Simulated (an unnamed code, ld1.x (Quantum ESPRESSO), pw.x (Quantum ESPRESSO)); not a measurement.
# Equation-of-state test of one RRKJ potential (lithium (Li))

ld1.x (Quantum ESPRESSO) 7.5 input, shortened:

```
&input
   title='Li', zed=3., rel=1, dft='PBESOL', iswitch=3,
   config='[He] 2s1 2p0 3d-2'
 /
 &inputp
   pseudotype=2, tm=.false., lloc=0,
   nlcc=.true., new_core_ps=.true.
 /
3
2P  2  1   0.00   0.00  4.20  4.20  0.0
3D  3  2  -2.00   0.40  3.40  3.40  0.0
2S  1  0   1.00   0.00  2.00  2.00  0.0
 &test
   configts(1)='2s1 2p0'
 /
```

Atomic tests: cutoffs needed: 6 Ry and 6 Ry (the cutoffs (Ry, on a coarse ladder) from which the occupation-weighted sum of valence levels, in a spherical-Bessel basis at the reference potential, stays within 10 and 1 mRy of its value at 400 Ry); ghost test: no extra level below or beside the all-electron valence levels (p, d, s, f tested) (spherical-Bessel basis up to 400 Ry, 20 bohr box); largest excitation error: -8.6 meV (all-electron minus pseudo) for 2s0 2p1, out of 2 test configurations.

Crystal test: fcc Li in pw.x 7.5, no spin, 13³ k-points, Fermi–Dirac smearing 0.01 Ry, cutoffs 50/200 Ry. The reference is all-electron LAPW (unnamed code) with the same functional, mesh and smearing; V0 and B0 come from Birch–Murnaghan fits to the pressures at five volumes. Errors are pseudo minus all-electron; Δ is the rms difference of the E(V) curves that follow from these fits, minima aligned, over ±6 % about the mean V0. Mesh and smearing are coarse, so the numbers serve the comparison and aren't converged zero-temperature values; the lattice is a test structure that the element need not adopt.

```
V (Å³/atom)  P all-electron (GPa)  P pseudo (GPa)
     19.310                  0.70           -0.16
     19.818                  0.30           -0.47
     20.326                 -0.05           -0.75
     20.834                 -0.37           -1.00
     21.342                 -0.65           -1.22
```

All-electron: a0 = 4.327 Å (V0 = 20.25 Å³/atom), B0 = 13.5 GPa.

Pseudopotential: mean pressure error (GPa): -0.71. The pressure does not cross zero within the volumes sampled, so no fit is given. The largest radius (4.20 bohr) exceeds half the bond length (2.89 bohr), so the spheres overlap, which is one possible source of error among others. This is a poor potential for the solid.

**Question.** At the middle volume, how do free energy and pressure move when the wave cutoff is lowered (ecutrho kept at four times it)?

**Answer.**

```tsv
cutoff (Ry)	shift of F (meV/atom)	shift of P (GPa)
22	+0.9	+0.02
30	+0.6	+0.00
40	+0.0	+0.00
```

The run at the middle volume (84 k-points, 4 iterations) took about 4.9 s on one core of a shared host (Neoverse-V1, 32 threads, 247 GiB, load 12).
